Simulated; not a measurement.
Sn2Pb3S5: balancing the decomposition

These are results of DFT PBE, scalar-relativistic, plane waves, PAW, not measurements. All cells share a 420 eV cutoff and Γ-centred k meshes spaced at most about 0.3 Å⁻¹ (about 0.25 or finer for metals, 2π included). No spin polarisation.

Formation energies are uncorrected and refer to the elements' standard structures at the same level. The references include grey tin.

These are static total energies at zero pressure. For metals, differences of a few meV/atom aren't resolved. No dispersion correction is applied, so the spacing and binding between layers, chains or molecules are poorly described (SnS Pnma). These runs have no spin–orbit coupling, which can matter for Pb. The reference form of S is held partly by dispersion forces, which this level lacks.

A trial structure of Sn2Pb3S5 (reached from: Sn and Pb ordered on rock salt sites; relaxed: space group R-3m (No. 166), a = 4.207 Å, c = 51.480 Å) has a formation energy of -0.491 eV/atom. At its composition the lowest mixture among the elements and 8 reference phases computed alike (others may be missing) consists of these:

```csv
phase,source,ΔE_f (eV/atom)
PbS (Fm-3m),COD,-0.550
SnS (Pnma),COD,-0.457
```

Question: Write the balanced decomposition and find its energy per atom, per formula unit and per mole of formula units.

Answer: Balancing Sn, Pb and S gives Sn2Pb3S5 → 3 PbS + 2 SnS. The left side holds 10 atoms, and the products take 6/10 (PbS) and 4/10 (SnS) of them. The mixture therefore lies at 6/10 × (-0.550) + 4/10 × (-0.457) = -0.513 eV/atom. The reaction energy is -0.513 − (-0.491) = -0.022 eV/atom. Times 10 atoms that is -0.220 eV per Sn2Pb3S5, and times 96.485 it is -21 kJ per mole of Sn2Pb3S5. Decomposition is downhill, so the trial structure is unstable against this mixture. A margin this small is within the errors of the functional.
